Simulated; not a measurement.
**SiO2: relaxed-ion elastic tensor**

All numbers below come from DFT PBE+D3(BJ), scalar-relativistic, plane waves, PAW. Cutoff 420 eV, 8×8×6 k-points (Γ-centred), fixed occupations. No spin polarisation.

Relaxed structure:
```
Si O
1.0
     1.44196   -5.76964    0.00000
     1.44196    5.76964    0.00000
     0.00000    0.00000    3.56071
Si O
2 4
Direct
  0.90774 0.09226 0.75000
  0.09226 0.90774 0.25000
  0.94180 0.05820 0.25000
  0.33873 0.66127 0.75000
  0.05820 0.94180 0.75000
  0.66127 0.33873 0.25000
```

The structure comes from a generated guess, relaxed at this level; another structure or a mixture of phases may lie lower.

Q: Give the relaxed-ion elastic constants (GPa, Voigt order xx yy zz yz xz xy, on the Cartesian axes of the cell above).

A:
C11 = 426.3, C12 = 42.6, C13 = 41.5, C22 = 49.9, C23 = 18.7, C33 = 324.8, C44 = 26.7, C55 = 103.7, C66 = 40.3 GPa; the others vanish.

Q: Is the crystal stable against homogeneous strain?

A: Yes: the least eigenvalue of the tensor is 26.7 GPa.

Q: And the moduli of a polycrystal (Hill averages)?

A: B = 79 GPa, G = 62 GPa, E = 148 GPa, ν = 0.19.

Cost: the PBE+D3(BJ) elastic-constant run behind this (6 atoms in its input) took 7.7 min of wall time on one thread of Intel Xeon Platinum 8259CL (Skylake/Cascade Lake), with a peak memory of 0.54 GiB. The host was shared, and the program was a development build.
